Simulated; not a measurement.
This guess for HfTi3N4 is about to be relaxed.

```xyz
8
Lattice="3.3207 0.0000 0.0000 0.0000 3.3207 0.0000 0.0000 0.0000 9.3924" Properties=species:S:1:pos:R:3 pbc="T T T"
Hf    0.0000    0.0000    0.0000
Ti    1.6604    1.6604    2.3481
Ti    0.0000    0.0000    4.6962
Ti    1.6604    1.6604    7.0443
N     0.0000    0.0000    2.3481
N     1.6604    1.6604    4.6962
N     0.0000    0.0000    7.0443
N     1.6604    1.6604    0.0000
```

Level of theory: DFT PBE, scalar-relativistic, plane waves, PAW. Cutoff 420 eV, Gaussian smearing, Γ-centred meshes. Cell and atoms relax first on a coarse mesh and then on a finer one. In between, the cell is made exact in the group found at 0.06 Å. In metals the finer mesh still leaves noise of several meV/atom or more. The steps can't lower the symmetry of their start, moments included. Collinear spin, starting moments 0 -1 1 -1 0 0 0 0 μB in the order of the atoms; they died out on the coarse mesh, so the last step has no spin.

A guess keeps its type if space group and coordination stay and the shape of the cell changes little (axis ratios within about 15 %, angles within 6°); the volume may change.

Q: Does this structure survive the relaxation?

A: It keeps its type. The symmetry stays P4/mmm (No. 123). The volume per atom shrinks by 20.9 %, from 12.9 to 10.2 Å³. The shortest distance goes from 2.35 Å (Hf–N and Ti–N) to 2.05 Å (Ti–N). The ratio c/a of the conventional cell changes by a factor of 1.00. Counting neighbours within 15 % of an atom's shortest distance, the start has Hf 6, N 6, Ti 6 and the end Hf 6, N 6, Ti 6.

The last run used a 12×12×6 mesh (in the run's order of axes) for its 8-atom cell and Gaussian smearing of 0.10 eV. These runs have no spin–orbit coupling, which can matter for Hf. A later test with randomly moved atoms came back to the same energy, though modes that don't fit the test's cell weren't probed.

Wall times with 8 atoms in the input, where recorded: PBE single point, 36 s; PBE cell relaxation (2 runs), 2.1 to 2.3 min each. They ran on one thread of Arm Neoverse V1. Launch command: `dft run input.yaml --threads 1 --pin off --max-ram 2560MiB --backend cpu --events-out ev --progress --plain --runs-dir out`. Each time covers all that its run computed. The hosts were shared with other jobs. The program was a development build.
